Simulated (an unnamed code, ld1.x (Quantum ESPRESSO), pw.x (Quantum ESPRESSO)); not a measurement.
# pw.x on bcc P: one setting changed

Potential: norm-conserving Troullier–Martins (Kleinman–Bylander form), ld1.x (Quantum ESPRESSO) 7.5, PBE; core [Ne], reference 3s2 3p3; waves: 3s (bound): rc 1.25 bohr; 3p (bound): rc 2.05 bohr; 3d channel at -0.15 Ry: rc 1.60 bohr; local part: all-electron potential smoothed inside 1.75 bohr (lloc = -1); core correction: none.

The reference run (k-mesh 15³, cutoffs 120/480 Ry, Fermi–Dirac 0.01 Ry, mixing_beta 0.4, conv_thr 1e-9, no spin) gives -0.90 GPa at 14.308 Å³/atom, where all-electron LAPW gives -0.58 GPa. This run, with its own iteration cap, changes ecutrho/ecutwfc to 1, a wrong or extreme entry chosen on purpose.

```
&control
  calculation='scf', prefix='x', pseudo_dir='./', outdir='./tmp', tstress=.true., disk_io='none'
/
&system
  ibrav=0, nat=1, ntyp=1, ecutwfc=120, ecutrho=120, nbnd=9,
  occupations='smearing', smearing='fd', degauss=0.01
/
&electrons
  conv_thr=1e-09, mixing_beta=0.4, electron_maxstep=70
/
ATOMIC_SPECIES
P 1.0 P.UPF
CELL_PARAMETERS angstrom
  -1.52934798 1.52934798 1.52934798
  1.52934798 -1.52934798 1.52934798
  1.52934798 1.52934798 -1.52934798
ATOMIC_POSITIONS crystal
P 0.0000 0.0000 0.0000
K_POINTS automatic
15 15 15 0 0 0
```

```bash
pw.x < P.scf.in > P.scf.out
```

**Question.** How does the run end?

**Answer.** It stops with "set_cutoff: ecutrho <= ecutwfc?!?".

```
Error in routine set_cutoff (1):
     ecutrho <= ecutwfc?!?
```

Timing: one of the runs behind this needed 0.76 s of wall time on one thread (processor not recorded).
